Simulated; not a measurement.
## Si(111) with F on 50 % of the top atoms and H on the rest: bands and core levels

Wanted: the XPS lines and the band structure of Si(111) with F on 50 % of the top atoms and H on the rest.

Program: an electronic-structure code. Level of theory: DFT, PBE, plane-wave PAW, scalar-relativistic; PAW set soft_1. Results are calculated unless marked as measured.

**1. Starting point**

The cell holds 32 atoms: 2 F, 6 H and 24 Si. Cell: a = 7.679 Å, b = 7.679 Å, c = 24.144 Å, α = 90.0°, β = 90.0°, γ = 60.0°. It derives from Si. How the cell was made: terminated face; group: F; share of top atoms: 0.5; rest: H; oxygen in back bonds: 0; lower face: H. Regions: ad, 4 atoms (2 F and 2 H); L1, 4 atoms (4 Si); L2, 4 atoms (4 Si); L3, 4 atoms (4 Si); mid, 4 atoms (4 Si); rest, 12 atoms (8 Si and 4 H). Vacuum lies along c.

**2. Relaxing the atoms**

Levels and vacuum steps follow bond lengths, so the atoms are relaxed first. 12 atoms are held to stand for the bulk. A dipole correction cancels the field between unlike faces.

input.yaml

```yaml
crystal:
  lattice:
    - [7.6791796437, 0.0, 0.0]
    - [3.8395898218, 6.6503646517, 0.0]
    - [0.0, 0.0, 24.1437769138]
  atoms:
    - { symbol: F, position: [0.0, 0.0, 0.710070217] }
    - { symbol: F, position: [0.5, 0.0, 0.710070217] }
    - { symbol: H, position: [0.0, 0.5, 0.699301397] }
    - { symbol: H, position: [0.5, 0.5, 0.699301397] }
    - { symbol: Si, position: [0.0, 0.0, 0.642557996] }
    - { symbol: Si, position: [0.5, 0.0, 0.642557996] }
    - { symbol: Si, position: [0.0, 0.5, 0.642557996] }
    - { symbol: Si, position: [0.5, 0.5, 0.642557996] }
    - { symbol: Si, position: [0.833333333, 0.333333333, 0.610096091] }
    - { symbol: Si, position: [0.333333333, 0.333333333, 0.610096091] }
    - { symbol: Si, position: [0.833333333, 0.833333333, 0.610096091] }
    - { symbol: Si, position: [0.333333333, 0.833333333, 0.610096091] }
    - { symbol: Si, position: [0.833333333, 0.333333333, 0.512710377] }
    - { symbol: Si, position: [0.333333333, 0.333333333, 0.512710377] }
    - { symbol: Si, position: [0.833333333, 0.833333333, 0.512710377] }
    - { symbol: Si, position: [0.333333333, 0.833333333, 0.512710377] }
    - { symbol: Si, position: [0.166666667, 0.166666667, 0.480248472] }
    - { symbol: Si, position: [0.666666667, 0.166666667, 0.480248472] }
    - { symbol: Si, position: [0.166666667, 0.666666667, 0.480248472] }
    - { symbol: Si, position: [0.666666667, 0.666666667, 0.480248472] }
    - { symbol: Si, position: [0.166666667, 0.166666667, 0.382862757] }
    - { symbol: Si, position: [0.666666667, 0.166666667, 0.382862757] }
    - { symbol: Si, position: [0.166666667, 0.666666667, 0.382862757] }
    - { symbol: Si, position: [0.666666667, 0.666666667, 0.382862757] }
    - { symbol: Si, position: [0.0, 0.0, 0.350400852] }
    - { symbol: Si, position: [0.5, 0.0, 0.350400852] }
    - { symbol: Si, position: [0.0, 0.5, 0.350400852] }
    - { symbol: Si, position: [0.5, 0.5, 0.350400852] }
    - { symbol: H, position: [0.0, 0.0, 0.289929783] }
    - { symbol: H, position: [0.5, 0.0, 0.289929783] }
    - { symbol: H, position: [0.0, 0.5, 0.289929783] }
    - { symbol: H, position: [0.5, 0.5, 0.289929783] }
kpoints:
  mp_grid: { grid: [3, 3, 1] }
scf:
  occupations: { method: fermi_dirac, width: 0.02 }
  n_extra_bands: 23
hamiltonian:
  xc: pbe
  pseudopotentials: { kind: paw, paw: { folder: soft_1 } }
output:
  forces: true
  write_potential: true
  volumetric_format: []
efield:
  axis: 3
  dipole_correction: true
relax:
  f_tol: 0.03
  max_steps: 70
  constraints: [{ sites: [20, 21, 22, 23, 24, 25, 26, 27, 28, 29, 30, 31] }]
```

Run with:

```
> dft run input.yaml --threads 4 --pin off --max-ram 11264MiB --backend cpu --events-out ev --progress --plain --runs-dir out
```

Numbers of over 12 decimals in the logs are rounded to 6 here.

What it wrote:

```text
scf.n_extra_bands = 23 over 58 filled bands (N_el = 116.0): the run solves 81 bands
Engine: dft, x86_64-unknown-linux-gnu
Pseudopotentials: kind: paw
Pseudopotential: F, paw, valence charge 7, recommended cutoff 420 eV (normal), soft_1/F.paw
Pseudopotential: H, paw, valence charge 1, recommended cutoff 420 eV (normal), soft_1/H.paw
Pseudopotential: Si, paw, valence charge 4, recommended cutoff 420 eV (normal), soft_1/Si.paw
Functional definition: PBE
  parameter kappa = 0.804
  parameter beta = 0.066725
  exchange = pbe_x(kappa = kappa, mu = beta*pi^2/3)
  correlation = pbe_c(beta = beta)
Crystal: 32 atoms, lattice volume = 1233.007 Å³
Basis set: ecut = 420 eV, 24051 PW (Γ), exchange–correlation on 108×108×324 points (8 copies of the dense FFT grid, shifted against one another)
Bands: 81, of which v1, the nominal top of the filled ones, is band 58 counted from 1 (57 counted from 0)
Symmetry: 4 space group operations
Space group: Pm (ITA 6), of the structure as read, at distance tolerance 1.1e-4 Å
k-points: 4 of 9 (time reversal used)
Non-local potential: F, projectors of the file, l = 0: 2, l = 1: 2, l = 2: 1
Non-local potential: H, projectors of the file, l = 0: 2, l = 1: 1
Non-local potential: Si, projectors of the file, l = 0: 2, l = 1: 2, l = 2: 1
PAW form: soft (Blöchl's): semilocal exchange-correlation on the pseudo side does not see the compensation charge
PAW one-centre angular grid: F, 110 points (default); XC on 64 Gauss nodes
PAW one-centre angular grid: H, 110 points (default); XC on 64 Gauss nodes
PAW one-centre angular grid: Si, 110 points (default); XC on 64 Gauss nodes
Initial density: superposition of atomic densities (neutral atoms: chi_scale 0, normalization atom)
Initial wavefunctions: pseudopotential atomic-orbital guess
Functional: x = pbe(κ = 0.804, μ = 0.219515), c = pbe(β = 0.066725)
SCF iter   1: F=—  HF=-16977.228616 eV  |F-HF|=—  |Δ(HF+E_count)|=         —  Δρ=4.23e-2  dr2=1.91e1  ethr=3.10e-3  p=-0.000 e·Å  D=-3.55e-8 V/Å  ΔV_dip=0.00 eV  dr2_dipole=5.38e-2  V_vac-E_F(+/−)=6.29/6.29 eV  ⟨swp⟩=9.8  Hψ=2158  notcnv=0  defer=7
efield: sawtooth ramp at fractional position 0.9500 (placed from the atoms, in the widest stretch of the axis that holds none; the zero of the levels goes with the place), width 0.1000; the density the first Hamiltonian is built on has a dipole p = -0.000 e·Å; the dipole correction subtracts the counter field D = -3.55e-8 V/Å, which shifts the + side's vacuum level by +0.00 eV against the − side's; the planar-averaged density in the ramp window peaks in size at 2.0e-6 e/Å³
preconditioner: auto → Resta (q_TF=auto, 1.840 Å⁻¹)  ε∞=2.8  [insulator: Δε(μ)=1.365 eV  Ē_g=8.385 eV  σ=0.020 eV  W_gap=1.00  n_scr=134 (ndim 8)  ℏωp=11.2 eV  f_vac=0.485  D(μ)=0.00/eV (n_scr^D=0)  ε∞_Penn≈2.8  vacuum switching on, ρ_ref=5.1e-3 e/Å³]
SCF iter   2: F=—  HF=-16972.968272 eV  |F-HF|=—  |Δ(HF+E_count)|=    4.26e0  Δρ=2.09e-2  dr2=4.67e0  ethr=3.10e-3  p=-0.198 e·Å  D=-2.91e-2 V/Å  ΔV_dip=0.70 eV  dr2_dipole=4.38e-3  V_vac-E_F(+/−)=6.24/5.54 eV  ⟨swp⟩=3.0  Hψ=661  notcnv=0  defer=64
SCF iter   3: F=—  HF=-16972.157442 eV  |F-HF|=—  |Δ(HF+E_count)|=   8.11e-1  Δρ=1.27e-2  dr2=1.65e0  ethr=3.10e-3  p=-0.121 e·Å  D=-1.78e-2 V/Å  ΔV_dip=0.43 eV  dr2_dipole=1.31e-1  V_vac-E_F(+/−)=5.09/4.66 eV  ⟨swp⟩=3.0  Hψ=665  notcnv=0  defer=62
SCF iter   4: F=—  HF=-16971.793144 eV  |F-HF|=—  |Δ(HF+E_count)|=   3.64e-1  Δρ=1.59e-3  dr2=8.77e-2  ethr=1.42e-3  p=-0.347 e·Å  D=-5.10e-2 V/Å  ΔV_dip=1.23 eV  dr2_dipole=2.93e-2  V_vac-E_F(+/−)=5.39/4.16 eV  ⟨swp⟩=3.0  Hψ=671  notcnv=0  defer=58
SCF iter   5: F=—  HF=-16971.794859 eV  |F-HF|=—  |Δ(HF+E_count)|=   1.71e-3  Δρ=9.48e-4  dr2=1.98e-2  ethr=7.56e-5  p=-0.258 e·Å  D=-3.78e-2 V/Å  ΔV_dip=0.91 eV  dr2_dipole=3.74e-3  V_vac-E_F(+/−)=5.18/4.27 eV  ⟨swp⟩=3.8  Hψ=456  notcnv=0  defer=54
SCF iter   6: F=—  HF=-16971.800185 eV  |F-HF|=—  |Δ(HF+E_count)|=   5.33e-3  Δρ=3.39e-4  dr2=2.64e-3  ethr=1.71e-5  p=-0.274 e·Å  D=-4.02e-2 V/Å  ΔV_dip=0.97 eV  dr2_dipole=2.30e-4  V_vac-E_F(+/−)=5.13/4.16 eV  ⟨swp⟩=3.8  Hψ=489  notcnv=0  defer=54
SCF iter   7: F=—  HF=-16971.801003 eV  |F-HF|=—  |Δ(HF+E_count)|=   8.18e-4  Δρ=1.07e-4  dr2=2.53e-4  ethr=2.28e-6  p=-0.279 e·Å  D=-4.10e-2 V/Å  ΔV_dip=0.99 eV  dr2_dipole=3.86e-5  V_vac-E_F(+/−)=5.12/4.13 eV  ⟨swp⟩=2.0  Hψ=482  notcnv=0  defer=54
SCF iter   8: F=—  HF=-16971.801106 eV  |F-HF|=—  |Δ(HF+E_count)|=   1.02e-4  Δρ=3.04e-5  dr2=2.33e-5  ethr=2.18e-7  p=-0.282 e·Å  D=-4.14e-2 V/Å  ΔV_dip=1.00 eV  dr2_dipole=3.39e-7  V_vac-E_F(+/−)=5.11/4.11 eV  ⟨swp⟩=2.0  Hψ=492  notcnv=0  defer=54
SCF iter   9: F=-16971.801110 eV  HF=-16971.801110 eV  |F-HF|=2.42e-7  |Δ(HF+E_count)|=   4.64e-6  Δρ=1.01e-5  dr2=1.82e-6  ethr=1.94e-8  p=-0.282 e·Å  D=-4.13e-2 V/Å  ΔV_dip=1.00 eV  dr2_dipole=2.62e-8  V_vac-E_F(+/−)=5.11/4.11 eV  ⟨swp⟩=13.0  Hψ=3213  notcnv=0
SCF 1 converged in 9 iterations: F = -16971.801110 eV  dr2 = 1.82e-6
  greatest PAW one-centre occupation: 0.932 electrons in one spin orbital (limit 2), on the F atom at site 1 (counted from 0), in its partial waves of l = 0
relax step   1: F+E_penalty+E_count = -16971.80111013 eV  Δ(F+E_penalty+E_count) = +0.000e0 eV  max|allowed force component| = 2.842e0 eV/Å  Δτ_max = 0.0000 Å  (9 SCF iters, dr2 threshold 2.25e-5 eV, accepted)
Initial density: handed on by an earlier stage of this run
Initial wavefunctions: those handed on with the density
iter 1 solved again at ethr=1.02e-4 eV; its pass at ethr=3.10e-3 eV (dr2=1.18e-1 eV) is discarded
SCF iter   1: F=—  HF=-16972.118471 eV  |F-HF|=—  |Δ(HF+E_count)|=         —  Δρ=3.81e-3  dr2=1.20e-1  ethr=1.02e-4  p=-0.282 e·Å  D=-4.13e-2 V/Å  ΔV_dip=1.00 eV  dr2_dipole=2.79e-4  V_vac-E_F(+/−)=5.09/4.09 eV  ⟨swp⟩=2.0  Hψ=1167  notcnv=0  defer=52
efield: sawtooth ramp at fractional position 0.9500 (handed on by an earlier solve), width 0.1000; the density the first Hamiltonian is built on has a dipole p = -0.282 e·Å; the dipole correction subtracts the counter field D = -4.13e-2 V/Å, which shifts the + side's vacuum level by +1.00 eV against the − side's; the planar-averaged density in the ramp window peaks in size at 2.3e-6 e/Å³
preconditioner: auto → Resta (q_TF=auto, 1.840 Å⁻¹)  ε∞=3.0  [insulator: Δε(μ)=1.033 eV  Ē_g=8.010 eV  σ=0.020 eV  W_gap=1.00  n_scr=134 (ndim 8)  ℏωp=11.2 eV  f_vac=0.508  D(μ)=0.00/eV (n_scr^D=0)  ε∞_Penn≈3.0  vacuum switching on, ρ_ref=4.7e-3 e/Å³]
[...]
SCF iter   3: F=—  HF=-16972.151164 eV  |F-HF|=—  |Δ(HF+E_count)|=   9.20e-7  Δρ=8.68e-6  dr2=9.08e-7  ethr=6.96e-9  p=-0.300 e·Å  D=-4.40e-2 V/Å  ΔV_dip=1.06 eV  dr2_dipole=1.08e-7  V_vac-E_F(+/−)=5.16/4.10 eV  ⟨swp⟩=2.0  Hψ=424  notcnv=0  defer=52
SCF iter   4: F=—  HF=-16972.151165 eV  |F-HF|=—  |Δ(HF+E_count)|=   4.48e-7  Δρ=5.68e-6  dr2=4.89e-7  ethr=7.83e-10  p=-0.299 e·Å  D=-4.39e-2 V/Å  ΔV_dip=1.06 eV  dr2_dipole=4.69e-8  V_vac-E_F(+/−)=5.16/4.10 eV  ⟨swp⟩=2.2  Hψ=437  notcnv=0  defer=52
SCF iter   5: F=-16972.151165 eV  HF=-16972.151165 eV  |F-HF|=1.61e-9  |Δ(HF+E_count)|=   1.87e-8  Δρ=7.77e-7  dr2=1.09e-8  ethr=8.62e-11  p=-0.299 e·Å  D=-4.39e-2 V/Å  ΔV_dip=1.06 eV  dr2_dipole=3.60e-10  V_vac-E_F(+/−)=5.16/4.10 eV  ⟨swp⟩=8.8  Hψ=2435  notcnv=0
SCF 5 converged in 5 iterations: F = -16972.151165 eV  dr2 = 1.09e-8
relax step   5: F+E_penalty+E_count = -16972.15116453 eV  Δ(F+E_penalty+E_count) = -1.842e-5 eV  max|allowed force component| = 2.329e-2 eV/Å  Δτ_max = 0.0000 Å  (5 SCF iters, accepted)
NSCF: frozen V_eff on 4 k-points
the band table was solved once a step of the walk had ended and its energy, with any forces and stress, was formed, with the checks that follow a solve (2308 applications of the Hamiltonian). They found nothing against the state; the energy, forces and stress were not computed again (output.eigenvalues in the input reference)
WARN: The output density's exchange-correlation potential varies sharply where the density is thin. Do not read a vacuum level from v_tot or v_xc, or from such a field of the output density. On a cell that repeats whose density bears no net charge and no dipole along the vacuum's axis use v_es (v_loc + v_h of the components); under efield.dipole_correction with no amplitude use v_es + v_field, which holds any externa [...]
SCF converged after 5 iterations
Free energy (F): -16972.151165 eV
Harris-Foulkes:  -16972.151165 eV  (|F-HF|=1.61e-9)
Internal energy: -16972.151165 eV  (E = F + TS)
E sigma→0 (E₀):  -16972.151165 eV
Fermi energy:    0.006978 eV
Dipole field:    D = -0.043928 V/Å  (p = -0.299326 e·Å, saw-weighted, corrected)
Work function:   Φ+ = 5.1596 eV   Φ− = 4.0990 eV
Levels:          The Fermi level and band energies are counted from a zero that moves with the ramp; work functions are not
--- Per-component energies (eV) ---
  E_band       = -723.158078
  E_kinetic    = 1451.979586
  E_local      = -31044.556604  (includes V_loc(G=0)·N_el)
  E_nonlocal   = 724.499034
  E_hartree    = 14869.727302
  E_xc         = -1558.984668
  E_vxc        = -1407.459025  (∫ρ·V_xc dr)
  E_paw        = -12692.252910  (= ΣΔE_a)
  E_vpaw       = -189.463334  (= ΣTr[D̂ρ^β])
  E_aug_tail   = -0.003647  (compensation charges beyond the density's cutoff)
  E_efield     = 0.006574  (sawtooth field / dipole correction)
  E_vefield    = 2.389789  (∫n·V_field dr)
  E_ewald      = 11277.434169
  E_smearing   = -0.000000  (= −TS)
  E_closure    = -0.000000  (closes the sum)
  Σ components = -16972.151165   (vs F -16972.151165, Δ=0.00e0)
--- Forces (eV/Å), atoms counted from 1 ---
  atom   1  F     -0.00000000     0.00223615    -0.02329327
  atom   2  F     -0.00000000     0.00223615    -0.02329327
  atom   3  H      0.00000000    -0.00551966     0.01139419
  atom   4  H      0.00000000    -0.00551966     0.01139419
  atom   5  Si     0.00000000    -0.00388334     0.02132419
  atom   6  Si     0.00000000    -0.00388334     0.02132419
  atom   7  Si    -0.00000000     0.00496172     0.01223877
  atom   8  Si    -0.00000000     0.00496172     0.01223877
  atom   9  Si     0.00000000    -0.00845840    -0.00655075
  atom  10  Si     0.00000000    -0.00845840    -0.00655075
  atom  11  Si    -0.00000000     0.00994722    -0.00357824
  atom  12  Si    -0.00000000     0.00994722    -0.00357824
  atom  13  Si     0.00000000    -0.00733140    -0.00664393
  atom  14  Si     0.00000000    -0.00733140    -0.00664393
  atom  15  Si    -0.00000000     0.00800071    -0.00300081
  atom  16  Si    -0.00000000     0.00800071    -0.00300081
  atom  17  Si     0.00000000    -0.00260108     0.00458105
  atom  18  Si     0.00000000    -0.00260108     0.00458105
  atom  19  Si    -0.00000000     0.00249312    -0.00265966
  atom  20  Si    -0.00000000     0.00249312    -0.00265966
  atom  21  Si    -0.00000000     0.00230175    -0.07619610
  atom  22  Si    -0.00000000     0.00230175    -0.07619610
  atom  23  Si     0.00000000    -0.00232646    -0.07936056
  atom  24  Si     0.00000000    -0.00232646    -0.07936056
  atom  25  Si     0.00000000    -0.00209146     0.85133690
  atom  26  Si     0.00000000    -0.00209146     0.85133690
  atom  27  Si    -0.00000000     0.00191047     0.84523277
  atom  28  Si    -0.00000000     0.00191047     0.84523277
  atom  29  H      0.00000000    -0.00002450    -0.77222820
  atom  30  H      0.00000000    -0.00002450    -0.77222820
  atom  31  H     -0.00000000     0.00037607    -0.77267616
  atom  32  H     -0.00000000     0.00037607    -0.77267616
  max |Σ_I F_I| component: 1.60e-4 eV/Å
--- Band table (eV) ---
  k-point 0: bands = [... 54 lower, -0.9620, -0.9546, -0.5291, -0.5202, 0.5337, 0.5506, 0.5688, 1.0397, ... 19 higher]
  k-point 1: bands = [... 54 lower, -1.8595, -1.5710, -1.4242, -0.9121, 0.6855, 1.2963, 1.3203, 1.4919, ... 19 higher]
  k-point 2: bands = [... 54 lower, -1.8562, -1.5461, -1.4494, -0.9211, 0.6829, 1.2916, 1.3298, 1.4656, ... 19 higher]
  k-point 3: bands = [... 54 lower, -2.2638, -1.8852, -1.7745, -1.6699, 1.5805, 1.7040, 2.0166, 2.0795, ... 19 higher]
--- Relaxed structure (5 steps of the walk, 5 accepted, 0 SCFs on fresh bases) ---
  F+E_penalty+E_count = -16972.15116453 eV   max|allowed force component| = 2.329e-2 eV/Å
  atoms:
    - { symbol: F, position: [0.000375182, -0.000750365, 0.710420] }
    - { symbol: F, position: [0.500375, -0.000750365, 0.710420] }
    - { symbol: H, position: [-0.000625538, 0.501251, 0.706213] }
    - { symbol: H, position: [0.499374, 0.501251, 0.706213] }
    - { symbol: Si, position: [-0.000114411, 0.000228821, 0.642800] }
    - { symbol: Si, position: [0.499886, 0.000228821, 0.642800] }
    - { symbol: Si, position: [0.000169273, 0.499661, 0.644125] }
    - { symbol: Si, position: [0.500169, 0.499661, 0.644125] }
    - { symbol: Si, position: [0.832632, 0.334737, 0.611748] }
    - { symbol: Si, position: [0.332632, 0.334737, 0.611748] }
    - { symbol: Si, position: [0.834077, 0.831845, 0.611509] }
    - { symbol: Si, position: [0.334077, 0.831845, 0.611509] }
    - { symbol: Si, position: [0.833468, 0.333063, 0.513864] }
    - { symbol: Si, position: [0.333468, 0.333063, 0.513864] }
    - { symbol: Si, position: [0.833185, 0.833631, 0.513542] }
    - { symbol: Si, position: [0.333185, 0.833631, 0.513542] }
    - { symbol: Si, position: [0.166513, 0.166974, 0.480620] }
    - { symbol: Si, position: [0.666513, 0.166974, 0.480620] }
    - { symbol: Si, position: [0.166804, 0.666393, 0.480621] }
    - { symbol: Si, position: [0.666804, 0.666393, 0.480621] }
    - { symbol: Si, position: [0.166667, 0.166666667, 0.382862757] }
    - { symbol: Si, position: [0.666667, 0.166666667, 0.382862757] }
    - { symbol: Si, position: [0.1666666665, 0.666666667, 0.382862757] }
    - { symbol: Si, position: [0.666667, 0.666666667, 0.382862757] }
    - { symbol: Si, position: [0.0, 0.0, 0.350400852] }
    - { symbol: Si, position: [0.500000, 0, 0.350400852] }
    - { symbol: Si, position: [0.0, 0.500000, 0.350400852] }
    - { symbol: Si, position: [0.500000, 0.500000, 0.350400852] }
    - { symbol: H, position: [0.0, 0.0, 0.289929783] }
    - { symbol: H, position: [0.500000, 0, 0.289929783] }
    - { symbol: H, position: [0.0, 0.500000, 0.289929783] }
    - { symbol: H, position: [0.500000, 0.500000, 0.289929783] }
```

The job ended after 2.2 min (4 threads of Intel Xeon at 2.50GHz (Skylake/Cascade Lake), shared host; peak memory 2.1 GiB; 5.8 min of CPU time).

Step by step:

```csv
step,energy less that of the first step (eV),largest force component (eV/Å)
1,0.0000,2.8417
2,-0.2912,1.0794
3,-0.3286,0.3958
4,-0.3500,0.0225
5,-0.3501,0.0233
```

The run keeps the 4 symmetry operations that it works with, so distortions that break them were not tested.

The atoms that moved most (Å):

```csv
atom,dx,dy,dz,length
H4,0.000,0.008,0.167,0.167
H3,0.000,0.008,0.167,0.167
Si10,0.000,0.009,0.040,0.041
Si9,0.000,0.009,0.040,0.041
Si7,0.000,-0.002,0.038,0.038
Si8,0.000,-0.002,0.038,0.038
Si12,0.000,-0.010,0.034,0.036
Si11,0.000,-0.010,0.034,0.036
```

This step gave:

```
free energy                                                         : -16972.1512 eV
Fermi energy                                                        : 0.006978 eV
symmetry operations                                                 : 4
gap on the k-mesh                                                   : 1.054 eV
ionisation potential, upper face                                    : 5.687 eV
upper vacuum level less the lowest empty level (Kohn–Sham affinity) : 4.633 eV
ionisation potential, lower face                                    : 4.626 eV
```

The relaxation ends 11 meV an atom lower, with a largest force component of 0.023 eV/Å on the free atoms.

[end of part 1 of 4]

[Logs are printed without paths, hosts, clocks, repeated set-up lines and the standing remarks that a program may print on its own settings, such as how far it seeks lower states.]

[Hosts, paths, dates, database ids (printed as entryN), source tags and the programs' standing remarks are cut or masked in the printed files.]

[Maps of the electrostatic potential energy from the program leave out the sawtooth potential of an applied field or a dipole correction, so their vacuum need not be flat; work functions include it.]
